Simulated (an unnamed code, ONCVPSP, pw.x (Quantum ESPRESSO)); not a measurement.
**What a changed setting does to a pw.x run (fcc I)**

Potential: optimised norm-conserving Vanderbilt (ONCV), ONCVPSP 4.0.1.1 (patched build), PBE; core [Ar] 3d10, reference 4s2 4p6 4d10 5s2 5p5; waves: 4s+5s: rc 1.00 bohr, ncon 4, nbas 8, qcut 11.5 1/bohr, 2 projectors; 4p+5p: rc 1.25 bohr, ncon 4, nbas 9, qcut 12.7 1/bohr, 2 projectors; 4d: rc 1.10 bohr, ncon 3, nbas 7, qcut 12.2 1/bohr, 2 projectors, debl 2.8 Ha; local part: polynomial inside 0.90 bohr (lpopt 5, dvloc0 6 Ha); core correction: none.

The reference run (k-mesh 11³, cutoffs 150/600 Ry, Fermi–Dirac 0.01 Ry, mixing_beta 0.4, conv_thr 1e-9, no spin) gives 0.07 GPa at 35.693 Å³/atom, where all-electron LAPW gives -0.05 GPa. This run, with its own iteration cap, changes tot_charge to 3, a wrong or extreme entry chosen on purpose.

```
&control
  calculation='scf', prefix='x', pseudo_dir='./', outdir='./tmp', tstress=.true., disk_io='none'
/
&system
  ibrav=0, nat=1, ntyp=1, ecutwfc=150, ecutrho=600, nbnd=21,
  occupations='smearing', smearing='fd', degauss=0.01, tot_charge=3
/
&electrons
  conv_thr=1e-09, mixing_beta=0.4, electron_maxstep=70
/
ATOMIC_SPECIES
I 1.0 I.UPF
CELL_PARAMETERS angstrom
  0.00000000 2.61327042 2.61327042
  2.61327042 0.00000000 2.61327042
  2.61327042 2.61327042 0.00000000
ATOMIC_POSITIONS crystal
I 0.0000 0.0000 0.0000
K_POINTS automatic
11 11 11 0 0 0
```

```bash
pw.x < I.scf.in > I.scf.out
```

Question: How does the run end?

Answer: It converges in 10 iterations; the free energy moves by -22.10 eV/atom and the pressure by -216.29 GPa. The cell is charged against a uniform background, so energy and pressure depend on the zero of the potential and are not those of the crystal.

```
Message from routine setup:
     using ibrav=0 with symmetry is DISCOURAGED, use correct ibrav instead
     lattice parameter (alat)  =       6.9839  a.u.
     unit-cell volume          =     240.8683 (a.u.)^3
     number of electrons       =        22.00
     number of Kohn-Sham states=           21
     kinetic-energy cutoff     =     150.0000  Ry
     charge density cutoff     =     600.0000  Ry
     scf convergence threshold =      1.0E-09
     Exchange-correlation= PBE
     number of k points=    56  Fermi-Dirac smearing, width (Ry)=  0.0100
     iteration #  1     ecut=   150.00 Ry     beta= 0.40
     total energy              =    -595.98910411 Ry
     estimated scf accuracy    <       6.65073135 Ry
     iteration #  2     ecut=   150.00 Ry     beta= 0.40
     total energy              =    -595.89098995 Ry
     estimated scf accuracy    <       0.87677155 Ry
     iteration #  3     ecut=   150.00 Ry     beta= 0.40
     total energy              =    -596.08165534 Ry
     estimated scf accuracy    <       0.02296223 Ry
     [... 4 iterations left out ...]
     iteration #  8     ecut=   150.00 Ry     beta= 0.40
     total energy              =    -596.08414788 Ry
     estimated scf accuracy    <       0.00000002 Ry
     iteration #  9     ecut=   150.00 Ry     beta= 0.40
     total energy              =    -596.08414788 Ry
     estimated scf accuracy    <          7.5E-09 Ry
     iteration # 10     ecut=   150.00 Ry     beta= 0.40
     the Fermi energy is     6.2855 ev
!    total energy              =    -596.08414788 Ry
     estimated scf accuracy    <          1.4E-10 Ry
     smearing contrib. (-TS)   =      -0.00468579 Ry
     The total energy is F=E-TS. E is the sum of the following terms:
     one-electron contribution =    -476.96214340 Ry
     hartree contribution      =     212.50983996 Ry
     xc contribution           =     -41.49686514 Ry
     ewald contribution        =    -290.13029351 Ry
     convergence has been achieved in  10 iterations
          total   stress  (Ry/bohr**3)                   (kbar)     P=    -2162.22
     Message from routine punch:
     Nothing written, as per user request (disk_io='none')
```

The run took about 4.9 min on one core of a shared host (Neoverse-N1, 64 threads, 124 GiB, load 58).

Quantum ESPRESSO was version 7.5.
